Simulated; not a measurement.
All cells: G0W0@PBE, full frequency by contour deformation, hard PAW set made for 700 eV, band sums completed; response cutoff 200 eV, empty bands to 110 eV before completion, primitive cells on a 4×4×4 mesh, no spin-orbit coupling. Band edges are those of the mesh. The build that completes the sums treats q → 0 its own way. The mesh is coarse, the sums aren't at the basis limit and many cells are compressed or hypothetical, so the values aren't those of the ambient crystals.

Problem. Order these cells by the G0W0 gap between the Kohn-Sham band edges, smallest first.
A.
```
CELL_PARAMETERS angstrom
0.00000 2.23000 2.23000
2.23000 0.00000 2.23000
2.23000 2.23000 0.00000
ATOMIC_POSITIONS crystal
Ga 0.00000 0.00000 0.00000
N 0.25000 0.25000 0.25000
```
B.
```cif
data_structure
_symmetry_space_group_name_H-M 'P 1'
_symmetry_Int_Tables_number 1
_cell_length_a 4.8267
_cell_length_b 4.8267
_cell_length_c 4.8267
_cell_angle_alpha 32.509
_cell_angle_beta 32.509
_cell_angle_gamma 32.509
_cell_volume 28.88
loop_
_atom_site_label
_atom_site_type_symbol
_atom_site_fract_x
_atom_site_fract_y
_atom_site_fract_z
_atom_site_occupancy
Al1 Al 0.00000 0.00000 0.00000 1
Li1 Li 0.50000 0.50000 0.50000 1
O1 O 0.25000 0.25000 0.25000 1
O2 O 0.75000 0.75000 0.75000 1
```
C.
```cif
data_structure
_symmetry_space_group_name_H-M 'P 1'
_symmetry_Int_Tables_number 1
_cell_length_a 3.5095
_cell_length_b 3.5095
_cell_length_c 3.5095
_cell_angle_alpha 60.000
_cell_angle_beta 60.000
_cell_angle_gamma 60.000
_cell_volume 30.57
loop_
_atom_site_label
_atom_site_type_symbol
_atom_site_fract_x
_atom_site_fract_y
_atom_site_fract_z
_atom_site_occupancy
Na1 Na 0.00000 0.00000 0.00000 1
Cl1 Cl 0.50000 0.50000 0.50000 1
```
D.
```
Si C
1.0
     0.00000    2.10370    2.10370
     2.10370    0.00000    2.10370
     2.10370    2.10370    0.00000
Si C
1 1
Direct
  0.00000 0.00000 0.00000
  0.25000 0.25000 0.25000
```
E.
```yaml
crystal:
  lattice:
    - [0.00000, 2.03133, 2.03133]
    - [2.03133, 0.00000, 2.03133]
    - [2.03133, 2.03133, 0.00000]
  atoms:
    - { symbol: Mg, position: [0.00000, 0.00000, 0.00000] }
    - { symbol: O, position: [0.50000, 0.50000, 0.50000] }
```

Solution. D (2.30 eV), A (3.24 eV), E (8.97 eV), B (9.83 eV), C (10.09 eV).

This ran on a trial build of the method. Model cells at fixed atoms, which needn't be the relaxed known crystals.
